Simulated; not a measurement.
## Band table of MgPd (CsCl type)

```yaml
crystal:
  lattice:
    - [3.18862, 0.00000, 0.00000]
    - [0.00000, 3.18862, 0.00000]
    - [0.00000, 0.00000, 3.18862]
  atoms:
    - { symbol: Mg, position: [0.00000, 0.00000, 0.00000] }
    - { symbol: Pd, position: [0.50000, 0.50000, 0.50000] }
```

The cell comes from a relaxation on PAW files under the same functional, begun from a prototype that needn't be the stable phase.

Computed with an electronic-structure code; functional PBE, scalar-relativistic. Settings: a Γ-centred 13×13×13 k mesh, Fermi–Dirac smearing of 0.05 eV, no spin polarisation. Methods: LAPW: all electrons, basis error target 0.5 meV/atom.

Path points, in fractions of the reciprocal vectors: Γ (0.000, 0.000, 0.000), X (0.000, 0.500, 0.000), M (0.500, 0.500, 0.000), R (0.500, 0.500, 0.500). The distance column jumps between branches of the path. Levels in eV from the Fermi level; bands 9 to 16, counted from the lowest band of the run. The gap is zero, the pressure -0.03 GPa.

```
# k(1/Å) point b9 b10 b11 b12 b13 b14 b15 b16
0.000 Γ -7.51 -3.93 -3.93 -2.04 -2.04 -2.04 6.89 6.89
0.141 - -7.43 -3.91 -3.90 -2.08 -2.08 -2.04 6.13 7.00
0.281 - -7.18 -3.87 -3.80 -2.19 -2.19 -2.02 4.75 7.33
0.422 - -6.79 -3.80 -3.66 -2.35 -2.35 -2.00 3.31 7.84
0.563 - -6.27 -3.72 -3.51 -2.51 -2.51 -1.98 1.96 8.49
0.704 - -5.68 -3.65 -3.40 -2.65 -2.65 -1.96 0.80 8.65
0.845 - -5.13 -3.60 -3.38 -2.74 -2.74 -1.95 -0.03 8.48
0.985 X -4.87 -3.58 -3.41 -2.77 -2.77 -1.95 -0.34 8.42
1.126 - -4.79 -3.58 -3.55 -2.77 -2.56 -1.99 -0.34 8.30
1.267 - -4.57 -3.88 -3.44 -2.75 -2.16 -2.09 -0.33 7.90
1.408 - -4.25 -4.15 -3.21 -2.73 -2.24 -1.69 -0.31 6.74
1.548 - -4.39 -3.96 -2.81 -2.70 -2.40 -1.21 -0.30 5.29
1.689 - -4.56 -3.76 -2.68 -2.53 -2.24 -0.75 -0.28 3.98
1.830 - -4.67 -3.65 -2.66 -2.62 -1.64 -0.40 -0.27 2.97
1.971 M -4.71 -3.62 -2.66 -2.66 -1.36 -0.26 -0.26 2.54
2.170 - -4.65 -3.69 -2.63 -2.63 -1.78 -1.03 0.27 3.14
2.369 - -4.64 -3.82 -2.57 -2.54 -2.41 -2.12 1.22 3.73
2.568 - -5.23 -3.72 -2.95 -2.69 -2.46 -2.42 2.32 4.13
2.767 - -6.11 -3.67 -3.38 -2.66 -2.33 -2.28 3.52 4.66
2.966 - -6.86 -3.78 -3.69 -2.36 -2.19 -2.16 4.82 5.43
3.165 - -7.35 -3.89 -3.87 -2.12 -2.08 -2.07 6.12 6.36
3.364 Γ -7.51 -3.93 -3.93 -2.04 -2.04 -2.04 6.89 6.89
3.608 - -7.26 -3.85 -3.85 -2.13 -2.12 -2.12 6.22 6.22
3.851 - -6.55 -3.63 -3.63 -2.35 -2.34 -2.34 5.20 5.20
4.095 - -5.49 -3.32 -3.32 -2.65 -2.65 -2.51 4.43 4.43
4.339 - -4.54 -3.35 -3.35 -2.56 -2.56 -2.05 3.94 3.94
4.583 - -4.22 -3.73 -3.73 -2.04 -2.04 -0.44 3.66 3.66
4.827 - -4.14 -4.02 -4.02 -1.53 -1.53 1.81 3.47 3.47
5.070 R -4.12 -4.12 -4.12 -1.32 -1.32 3.39 3.39 3.39
5.269 - -4.15 -4.06 -4.03 -1.53 -1.40 2.47 2.85 3.76
5.468 - -4.20 -3.90 -3.77 -2.01 -1.70 1.14 1.73 4.71
5.668 - -4.23 -3.64 -3.48 -2.53 -2.26 0.26 0.54 5.98
5.867 - -4.17 -3.65 -3.34 -2.98 -2.50 -0.57 -0.13 7.37
6.066 - -4.25 -3.99 -3.31 -3.06 -2.25 -1.54 -0.28 7.83
6.265 - -4.71 -3.68 -3.51 -2.85 -2.34 -2.03 -0.33 8.22
6.464 X -4.87 -3.58 -3.41 -2.77 -2.77 -1.95 -0.34 8.42
7.857 R -4.12 -4.12 -4.12 -1.32 -1.32 3.39 3.39 3.39
7.998 - -4.15 -4.07 -4.07 -1.47 -1.32 3.11 3.11 3.27
8.139 - -4.24 -3.93 -3.93 -1.86 -1.33 2.49 2.49 3.05
8.279 - -4.36 -3.71 -3.71 -2.36 -1.33 1.77 1.77 2.86
8.420 - -4.49 -3.41 -3.41 -2.86 -1.34 1.05 1.05 2.71
8.561 - -4.61 -3.27 -3.08 -3.08 -1.35 0.41 0.41 2.62
8.702 - -4.68 -3.53 -2.79 -2.79 -1.36 -0.07 -0.07 2.56
8.842 M -4.71 -3.62 -2.66 -2.66 -1.36 -0.26 -0.26 2.54
```

Run time: the run behind this (2 atoms in its input) took 20 s of wall time on one thread of Intel Xeon Platinum 8259CL (Skylake/Cascade Lake), with a peak memory of 0.43 GiB. Command: `dft run input.yaml --threads 1 --pin off --max-ram 2048MiB --backend cpu --events-out ev --progress --plain --runs-dir out`. The host was shared with other jobs. The program was a development build.
